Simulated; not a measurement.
Input

```yaml
crystal:
  lattice:
    - [-3.3929679744, 3.3925440717, 1.3750734226]
    - [3.3925440717, -3.3929679744, 1.3750734226]
    - [1.8940822762, 1.8940822762, -1.3758498013]
  atoms:
    - { symbol: Ti, position: [1.21221e-05, 0.9999878779, 1.0], spin: 0.748 }
    - { symbol: Ti, position: [0.7499878779, 0.2500121221, 0.5], spin: 0.748 }
hamiltonian:
  xc: r2scan
  pseudopotentials:
    kind: paw
    paw:
      Ti: "pseudopotentials/Ti.paw"
basis:
  ecutwfc: 500
  fft_grid_basis: typed
kpoints:
  mp_grid: { grid: [22, 22, 19], shift: [0, 0, 0] }
magnetization:
  spin_polarized: true
scf:
  occupations: { method: fermi_dirac, width: 0.05 }
```

Output

```
Engine: dft, x86_64-unknown-linux-gnu
Pseudopotentials: kind: paw
Pseudopotential: Ti, paw, valence charge 12, recommended cutoff 500 eV (meta_gga) 
Functional definition: r2SCAN
  parameter k0 = 0.174
  parameter k1 = 0.065
  parameter a1 = 4.9479
  exchange = r2scan_x(k0 = k0, k1 = k1, a1 = a1)
  correlation = r2scan_c
Crystal: 2 atoms, lattice volume = 35.342 Å³
Basis set: ecut = 500 eV, 873 PW (Γ), exchange–correlation on 160×160×96 points (64 copies of the dense FFT grid, shifted against one another)
Bands: 17, of which v1, the nominal top of the filled ones, is band 12 counted from 1 (11 counted from 0)
Symmetry: 4 space group operations
Space group: C2/c (ITA 15), of the structure as read, at distance tolerance 3.3e-5 Å
Magnetic group: BNS 15.85 (UNI 92), of the structure as read, at distance tolerance 3.3e-5 Å
k-points: 2410 of 9196
Non-local potential: Ti, projectors of the file, l = 0: 3, l = 1: 2, l = 2: 3, l = 3: 1
PAW form: soft (Blöchl's): semilocal exchange-correlation on the pseudo side does not see the compensation charge
PAW frozen core: Ti, regenerated for the run's functional (the file was generated under x = pbe(κ = 0.804, μ = 0.2195149727645171), c = pbe(β = 0.06672455060314922))
PAW one-centre angular grid: Ti, 590 points (default); XC on 160 Gauss nodes
Initial density: superposition of atomic densities (chi_scale 0.1, normalization cell)
Starting moments: Σ|m| = 1.496 μB on 2 of 2 sites
Initial wavefunctions: pseudopotential atomic-orbital guess
Functional: x = r2scan, c = r2scan; τ floored in thin density (d = 2e-4 eV/Å³)
SCF iter   1: F=—  HF=-5009.001126 eV  |F-HF|=—  |Δ(HF+E_count)|=         —  Δρ=4.43e-2 (↑4.43e-2 ↓1.90e-2)  dr2=1.45e0  dr2_τ=8.69e-3  dr2_m=7.26e-2  M=1.302 μB ∫|m|=1.302 μB  β_m=1.00  ethr=3.10e-3  ⟨swp⟩=4.1  Hψ=334464  notcnv=0
Mixer restart at iter 1: flushing history
SCF iter   2: F=—  HF=-5008.654694 eV  |F-HF|=—  |Δ(HF+E_count)|=   3.46e-1  Δρ=2.08e-2 (↑1.84e-2 ↓2.08e-2)  dr2=5.95e-1  dr2_τ=2.01e-3  dr2_m=7.66e-3  M=1.455 μB ∫|m|=1.455 μB  β_m=0.63  ethr=3.10e-3  ⟨swp⟩=2.8  Hψ=177063  notcnv=0  defer=159  κ⁻¹=1.0e0(r=1)
SCF iter   3: F=—  HF=-5008.389977 eV  |F-HF|=—  |Δ(HF+E_count)|=   2.65e-1  Δρ=1.04e-2 (↑1.04e-2 ↓9.79e-3)  dr2=2.08e-2  dr2_τ=1.08e-3  dr2_m=2.46e-2  M=1.661 μB ∫|m|=1.661 μB  β_m=1.00  ethr=2.48e-3  ⟨swp⟩=3.3  Hψ=167525  notcnv=0  defer=159  κ⁻¹=6.0e-2(r=2)
SCF iter   4: F=—  HF=-5008.480931 eV  |F-HF|=—  |Δ(HF+E_count)|=         —  Δρ=5.27e-3 (↑5.27e-3 ↓4.13e-3)  dr2=4.47e-3  dr2_τ=3.92e-4  dr2_m=4.75e-3  M=1.832 μB ∫|m|=1.832 μB  β_m=1.00  ethr=8.67e-5  ⟨swp⟩=2.3  Hψ=152784  notcnv=0  defer=106
Mixer restart at iter 4: flushing history
SCF iter   5: F=—  HF=-5008.506344 eV  |F-HF|=—  |Δ(HF+E_count)|=   2.54e-2  Δρ=3.54e-3 (↑3.54e-3 ↓2.46e-3)  dr2=2.12e-3  dr2_τ=1.82e-4  dr2_m=1.68e-3  M=1.937 μB ∫|m|=1.937 μB  β_m=1.00  ethr=1.86e-5  ⟨swp⟩=2.3  Hψ=127964  notcnv=0  defer=107  κ⁻¹=1.0e0(r=1)
SCF iter   6: F=—  HF=-5008.529828 eV  |F-HF|=—  |Δ(HF+E_count)|=   2.35e-2  Δρ=9.27e-4 (↑8.81e-4 ↓9.27e-4)  dr2=4.13e-4  dr2_τ=1.45e-5  dr2_m=1.53e-5  M=2.073 μB ∫|m|=2.073 μB  β_m=1.00  ethr=8.83e-6  ⟨swp⟩=2.2  Hψ=155622  notcnv=0  defer=108  κ⁻¹=3.4e-2(r=2)
SCF iter   7: F=—  HF=-5008.533962 eV  |F-HF|=—  |Δ(HF+E_count)|=   4.13e-3  Δρ=4.42e-4 (↑4.42e-4 ↓4.40e-4)  dr2=7.87e-5  dr2_τ=2.07e-6  dr2_m=2.64e-6  M=2.076 μB ∫|m|=2.076 μB  β_m=1.00  ethr=1.72e-6  ⟨swp⟩=2.0  Hψ=157945  notcnv=0  defer=108  κ⁻¹=4.7e-3(r=3)
SCF iter   8: F=—  HF=-5008.535129 eV  |F-HF|=—  |Δ(HF+E_count)|=   1.17e-3  Δρ=2.14e-4 (↑2.04e-4 ↓2.14e-4)  dr2=1.08e-5  dr2_τ=5.13e-7  dr2_m=5.52e-6  M=2.070 μB ∫|m|=2.070 μB  β_m=1.00  ethr=3.28e-7  ⟨swp⟩=2.0  Hψ=143242  notcnv=0  defer=108  κ⁻¹=1.9e-3(r=4)
SCF iter   9: F=—  HF=-5008.535258 eV  |F-HF|=—  |Δ(HF+E_count)|=   1.29e-4  Δρ=7.49e-5 (↑7.49e-5 ↓6.84e-5)  dr2=1.57e-6  dr2_τ=5.42e-8  dr2_m=4.83e-7  M=2.055 μB ∫|m|=2.055 μB  β_m=1.00  ethr=4.49e-8  ⟨swp⟩=2.0  Hψ=142829  notcnv=0  defer=108  κ⁻¹=1.4e-4(r=5)
SCF iter  10: F=—  HF=-5008.535264 eV  |F-HF|=—  |Δ(HF+E_count)|=   5.91e-6  Δρ=2.56e-5 (↑2.23e-5 ↓2.56e-5)  dr2=2.07e-7  dr2_τ=6.82e-9  dr2_m=5.37e-8  M=2.054 μB ∫|m|=2.054 μB  β_m=1.00  ethr=6.56e-9  ⟨swp⟩=2.0  Hψ=142759  notcnv=0  defer=108  κ⁻¹=1.3e-5(r=6)
SCF iter  11: F=—  HF=-5008.535265 eV  |F-HF|=—  |Δ(HF+E_count)|=   4.54e-7  Δρ=1.66e-5 (↑1.55e-5 ↓1.66e-5)  dr2=3.93e-8  dr2_τ=5.17e-9  dr2_m=5.52e-8  M=2.055 μB ∫|m|=2.055 μB  β_m=1.00  ethr=8.61e-10  ⟨swp⟩=2.1  Hψ=139906  notcnv=0  defer=108  κ⁻¹=3.7e-6(r=7)
SCF iter  12: F=—  HF=-5008.535265 eV  |F-HF|=—  |Δ(HF+E_count)|=   4.69e-7  Δρ=6.78e-6 (↑6.78e-6 ↓5.50e-6)  dr2=6.74e-9  dr2_τ=6.38e-10  dr2_m=8.28e-9  M=2.057 μB ∫|m|=2.057 μB  β_m=1.00  ethr=1.64e-10  ⟨swp⟩=2.0  Hψ=142725  notcnv=0  defer=108  κ⁻¹=9.2e-7(r=8)
SCF iter  13: F=-5008.535265 eV  HF=-5008.535265 eV  |F-HF|=7.46e-9  |Δ(HF+E_count)|=   6.96e-8  Δρ=2.29e-6 (↑1.91e-6 ↓2.29e-6)  dr2=1.22e-9  dr2_τ=9.28e-11  dr2_m=7.05e-10  M=2.057 μB ∫|m|=2.057 μB  ethr=2.81e-11  ⟨swp⟩=1.0  Hψ=243943  notcnv=0
SCF 1 converged in 13 iterations: F = -5008.535265 eV  dr2 = 1.22e-9
this state was not tested for a lower state beside it, because the mixer in use, unlike msr1, does not test its closes by its own steps (another_mixer; see scf.mixing.algorithm and scf.lower_state_search)
SCF converged after 13 iterations
Magnetization: 2.0570 μB (13.0285 up, 10.9715 down)
Absolute magnetization: 2.0570 μB (∫|ρ↑−ρ↓|, with the PAW one-centre terms)
Spin contamination: 0.0206 ħ² per cell (⟨S²⟩ above its minimum at these occupations)
Per-site moments (μB) at R_I (Å): [(0.7496969426424896, 1.1344356005975855), (0.7496969426424895, 1.1344356005975855)]
Free energy (F): -5008.535265 eV
Harris-Foulkes:  -5008.535265 eV  (|F-HF|=7.46e-9)
Internal energy: -5008.513589 eV  (E = F + TS)
E sigma→0 (E₀):  -5008.524427 eV
Entropy (-TS):   -0.021676 eV (-10.838 meV/atom)
Fermi energy:    12.930468 eV
--- Per-component energies (eV) ---
  E_band       = -346.783067
  E_kinetic    = 545.151725
  E_local      = -1646.199003  (includes V_loc(G=0)·N_el)
  E_nonlocal   = 15.754127
  E_hartree    = 673.439236
  E_xc         = -185.696463
  E_vxc        = -265.573699  (∫ρ·V_xc dr)
  E_paw        = -2114.127866  (= ΣΔE_a)
  E_vpaw       = -361.188298  (= ΣTr[D̂ρ^β])
  E_aug_tail   = 0.000194  (compensation charges beyond the density's cutoff)
  E_vtau       = 18.392386  (kinetic-family band-sum trace: ∫τ·v_τ [+ j·A + Jᵃ·Aᵃ] dr)
  E_ewald      = -2296.328626
  E_core_change = -0.506914  (= ΣΔE_core)
  E_smearing   = -0.021676  (= −TS)
  E_closure    = 0.000000  (closes the sum)
  Σ components = -5008.535265   (vs F -5008.535265, Δ=0.00e0)
```

Launched by

```sh
dft run input.yaml --threads 2 --pin off --max-ram 6144MiB --backend cpu --events-out ev --progress --plain --runs-dir out
```

On 2 threads of Intel(R) Xeon(R) Platinum 8259CL CPU @ 2.50GHz (Skylake/Cascade Lake) (shared host) this took about 220 s of wall time and 420 s of CPU time, with 2.9 GiB at the peak.
